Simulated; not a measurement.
# K2Te (Pnma) at 2 levels of theory

One geometry, relaxed with PBE; plane waves with PAW potentials, scalar-relativistic. No spin polarisation. Gaps are the least over mesh and band path; pressure is positive in compression.

```
CELL_PARAMETERS angstrom
8.85506 0.00000 0.00000
0.00000 5.37587 0.00000
0.00000 0.00000 10.59221
ATOMIC_POSITIONS crystal
K 0.97324 0.75000 0.82836
K 0.02676 0.25000 0.17164
K 0.47324 0.75000 0.67164
K 0.52676 0.25000 0.32836
K 0.64629 0.25000 0.92904
K 0.85371 0.75000 0.42904
K 0.35371 0.75000 0.07096
K 0.14629 0.25000 0.57096
Te 0.25060 0.25000 0.88422
Te 0.24940 0.75000 0.38422
Te 0.74940 0.75000 0.11578
Te 0.75060 0.25000 0.61578
```

```csv
level,cutoff (eV),k mesh,gap (eV),pressure (GPa)
PBE,420,4×6×4,1.86,0.0
```

Task: What comes out on the same cell with PBEsol?

Result:
```tsv
level	cutoff (eV)	k mesh	gap (eV)	pressure (GPa)
PBEsol	420	4×6×4	1.77	-0.8
```

Spin-orbit coupling matters for the bands of heavy elements and is left out.

The structure comes from a generated guess; another structure or a mixture of phases may lie lower.

Wall time of the runs with 12 atoms in the input, where recorded: PBE cell relaxation, 58 s; PBE single point, 2.4 min; PBEsol single point, 2.8 min. They ran on 4 threads of AMD EPYC 7R43 (Zen 3). Each time covers all that its run computed. The hosts were shared, so the times are rough. The program was a development build.
